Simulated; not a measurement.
Computed with an electronic-structure code, DFT PBE, scalar-relativistic, plane waves, PAW. Settings: cutoff 420 eV, Γ-centred meshes spaced at most about 0.3 Å⁻¹ (2π included), Gaussian smearing. No spin polarisation.

All energies are static (0 K, no zero-point motion).

Compare these two cells of Sn₂PbO₃, each relaxed at this level.

A.

```yaml
crystal:
  lattice:
    - [3.92383, 0.00000, 0.00000]
    - [0.00000, 3.92383, 0.00000]
    - [0.00000, 0.00000, 15.90308]
  atoms:
    - { symbol: Sn, position: [0.00000, 0.50000, 0.07191] }
    - { symbol: Sn, position: [0.00000, 0.50000, 0.41244] }
    - { symbol: Sn, position: [0.50000, 0.00000, 0.92809] }
    - { symbol: Sn, position: [0.50000, 0.00000, 0.58756] }
    - { symbol: Pb, position: [0.00000, 0.50000, 0.73730] }
    - { symbol: Pb, position: [0.50000, 0.00000, 0.26270] }
    - { symbol: O, position: [0.00000, 0.00000, 0.65889] }
    - { symbol: O, position: [0.00000, 0.00000, 0.00000] }
    - { symbol: O, position: [0.00000, 0.00000, 0.34111] }
    - { symbol: O, position: [0.50000, 0.50000, 0.65889] }
    - { symbol: O, position: [0.50000, 0.50000, 0.00000] }
    - { symbol: O, position: [0.50000, 0.50000, 0.34111] }
```

B.

```yaml
crystal:
  lattice:
    - [3.96439, 0.00000, 0.00000]
    - [0.00000, 11.62011, 0.00000]
    - [0.00000, 0.00000, 5.22428]
  atoms:
    - { symbol: Sn, position: [0.00000, 0.83659, 0.20644] }
    - { symbol: Sn, position: [0.00000, 0.16341, 0.20644] }
    - { symbol: Sn, position: [0.50000, 0.33659, 0.79356] }
    - { symbol: Sn, position: [0.50000, 0.66341, 0.79356] }
    - { symbol: Pb, position: [0.00000, 0.50000, 0.26124] }
    - { symbol: Pb, position: [0.50000, 0.00000, 0.73876] }
    - { symbol: O, position: [0.00000, 0.32837, 0.99949] }
    - { symbol: O, position: [0.00000, 0.67163, 0.99949] }
    - { symbol: O, position: [0.00000, 0.00000, 0.98516] }
    - { symbol: O, position: [0.50000, 0.50000, 0.01483] }
    - { symbol: O, position: [0.50000, 0.82837, 0.00051] }
    - { symbol: O, position: [0.50000, 0.17163, 0.00051] }
```

Problem. Which arrangement of the elements on these sites is preferred, and by what margin?

Solution. B is lower, by 26 meV/atom. The two share one framework of sites and differ in which element sits where. A has space group P4/nmm (No. 129), 20.4 Å³/atom and a gap of 0.69 eV on its mesh; B has space group Pmmn (No. 59), 20.1 Å³/atom and a gap of 0.94 eV. Counting O atoms around Pb and Sn (those within 1.25 times the shortest such distance or 1.15 times the sum of covalent radii, 1.27 where that leaves under three), A and B both have Sn 4, Pb 4. In A, around Sn on its first site lie 4 O at 2.27 Å; around Pb lie 4 O at 2.32 Å; O on a site of symmetry 2mm has 2 Sn at 2.27 Å, 2 Pb at 2.32 Å and 4 O at 2.77 Å; 2 more sites not described. In B, around Sn lie 4 O at 2.20–2.26 Å; Pb is surrounded by 4 O at 2.36–2.42 Å; O on a site of symmetry m has 3 Sn at 2.20–2.26 Å, 1 Pb at 2.42 Å and 4 O at 2.69–2.81 Å; 1 more site not described. Both come from invented guesses. Shaken at random and relaxed again, A came back.

Weakly bound directions are ill-defined at this level, which has no dispersion term (P4/nmm, Pmmn), and this can change margins and order among such cells. Spin–orbit coupling, which can matter for Pb, is left out. Kohn–Sham gaps at this level usually fall short of measured ones. The missing spin–orbit coupling can work the other way here. Cells without such a test can be saddle points.
